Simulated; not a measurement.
System: HgAsOs (fluorite prototype, strained and with displaced atoms), 3 atoms in the cell.

Level of theory: PBE with spin–orbit coupling, all-electron LAPW, point nucleus.

k-mesh 2×2×2 shifted by (0.5, 0.5, 0.5) steps; Fermi–Dirac smearing of 0.15 eV.

```
Os Hg As
1.0
    -3.21145    0.09762    3.49804
    -0.07452    3.48568    3.52115
    -3.23110    3.48221    0.07798
Os Hg As
1 1 1
Cartesian
  -5.8682 5.3164 6.1463
  -7.0796 7.1145 7.7154
  -10.3428 10.6570 11.2230
```

Q: Is the cell under compression or tension, and by how much?

A: The pressure is -11.85 GPa, so at these settings the cell is stretched and would shrink.

Q: Which atom feels the largest force? Give all forces.

A: As3, 0.783 eV/Å.

```json
{"atom": "Os1", "Fx (eV/Å)": "0.612", "Fy (eV/Å)": "-0.051", "Fz (eV/Å)": "0.418"}
{"atom": "Hg2", "Fx (eV/Å)": "-0.365", "Fy (eV/Å)": "0.404", "Fz (eV/Å)": "0.236"}
{"atom": "As3", "Fx (eV/Å)": "-0.248", "Fy (eV/Å)": "-0.353", "Fz (eV/Å)": "-0.654"}
```

The k-mesh is coarse, so these values belong to this mesh and can lie far from the converged ones. The elements were drawn onto a prototype; most such cells aren't known phases.
